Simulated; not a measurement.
Level of theory: DFT PBE, scalar-relativistic, plane waves, PAW. All cells share a 420 eV cutoff and Γ-centred k meshes spaced at most about 0.3 Å⁻¹ (about 0.25 or finer for metals, 2π included). No spin polarisation in the final relaxations.

All energies are static (0 K, no zero-point motion). All come from trial cells, and lower structures may exist.

Question: Which of these relaxed structures of BiSe2 is the lowest in energy?
A.

```
Bi Se
1.0
     4.68263    0.00000    0.00000
     0.00000    4.68263    0.00000
     0.00000    0.00000    3.94359
Bi Se
1 2
Direct
  0.50000 0.50000 0.50000
  0.00000 0.50000 0.00000
  0.50000 0.00000 0.00000
```

B.

```
Bi Se
1.0
     0.00000    4.17509    4.17509
     4.17509    0.00000    4.17509
     4.17509    4.17509    0.00000
Bi Se
2 4
Direct
  0.00000 0.00000 0.00000
  0.25000 0.25000 0.25000
  0.62500 0.62500 0.62500
  0.62500 0.62500 0.12500
  0.62500 0.12500 0.62500
  0.12500 0.62500 0.62500
```

C.

```
Bi Se
1.0
     4.86150    0.00000    0.00000
    -2.43075    4.21018    0.00000
     0.00000    0.00000    3.66787
Bi Se
1 2
Direct
  0.00000 0.00000 0.50000
  0.33333 0.66667 0.00000
  0.66667 0.33333 0.00000
```

Answer: A. It has space group P4/mmm (No. 123); the next, C, with space group P6/mmm (No. 191), lies 194 meV/atom higher. Counting Se atoms around Bi (those within 1.25 times the shortest such distance or 1.15 times the sum of covalent radii; the shortest distance is added where it is long for a bond), the lowest has Bi 8 and the next has Bi 12 from 3.4 Å. Even the lowest lies +0.05 eV/atom against the elements.

These runs have no spin–orbit coupling, which can matter for Bi. In P4/mmm, P6/mmm an odd number of electrons in the primitive cell allows no gap without spin; a larger cell or a magnetic state could open one. A magnetic state wasn't ruled out in cells without spin, among them P4/mmm. Cells relaxed within their symmetry can be saddle points. Some candidate types were left out of the draw beforehand, so a known form may be missing.

Time and hardware: 3 of the runs behind this (PBE cell relaxation; inputs of 3 to 6 atoms) needed 59 to 78 s of wall time each, on one thread of Intel Xeon at 2.7 GHz. Launch command: `dft run input.yaml --threads 1 --pin off --max-ram 2560MiB --backend cpu --events-out ev --progress --plain --runs-dir out`. The hosts were shared, and the program was a development build.
